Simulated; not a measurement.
# Be started in the widest void in rocksalt MgS, 65 atoms, charge +1

All numbers come from an electronic-structure code (PAW, plane waves, no spin–orbit coupling) at the single k point (¼, ¼, ¼) without its symmetry partners. The atoms were relaxed with PBEsol in a fixed cell; other functionals are single points on those atoms unless said otherwise. The valence top and gap of the host come from its small cell on a dense mesh, with the band extrema sought between the mesh points, lined up by the mean potential, PBEsol gap 2.73 eV, r²SCAN gap 3.49 eV. The charge correction uses an assumed dielectric constant of 10.

Cell: a = 10.364 Å, b = 10.364 Å, c = 10.364 Å, α = 90.00°, β = 90.00°, γ = 90.00°.

Nearest atoms after relaxation, from the placed atom (for vacancies from the middle of the vacant sites): S at 2.08 Å, S at 2.08 Å, S at 2.09 Å, S at 2.21 Å, Mg at 2.46 Å, Mg at 2.59 Å, Mg at 2.59 Å, Mg at 2.59 Å.

Chemical potentials μ are those of reference phases of the elements at zero temperature by the same functional (the usual solids, diamond for C, grey Sn, and the molecules H2, N2, O2, F2, Cl2, Br2 and S8).

| functional | E(defect) − E(host) − Σ nμ + q·E_VBM (eV) | monopole (eV) | alignment (eV) | formation energy at E_F = VBM (eV) | moment (μB) | wall time, shared host |
| --- | --- | --- | --- | --- | --- | --- |
| PBEsol | 0.97 | 0.20 | 0.06 | 1.23 | 1.0 | 13 s on NVIDIA GB300 (relaxation) |
| r²SCAN | 1.31 | 0.20 | 0.05 | 1.56 | 1.0 | 11 s on NVIDIA GB300 |

Q: How does the monopole term follow by hand for this cubic cell?

A: q²·α·e²/(4πε₀)/(2εL) with the Madelung constant α = 2.837 and e²/4πε₀ = 14.40 eV·Å: 1 × 2.837 × 14.40 / (2 × 10 × 10.364) = 0.20 eV.

r²SCAN one-electron levels near the gap (the ten most localised at most), from the host's valence top, not corrected for the charge's images:

```
level (eV)  spin  filling  atoms sharing it  element of the atom with most weight
     -0.13    up     1.00              38.3                                spread
     -0.13    up     1.00              38.3                                spread
     -0.12  down     1.00              38.3                                spread
     -0.12  down     1.00              38.3                                spread
      3.64    up     1.00              21.6                                spread
```

The charge may sit partly in a band of the host, at the cell's one k point and not at the band edge; then the formation energy is too high and the charge correction doesn't apply as it stands.

All elements are taken at their own reference at once; growth conditions shift these energies, within the limits that competing phases set.

One k point and a cell of this size can leave errors of several tenths of an eV in such numbers.
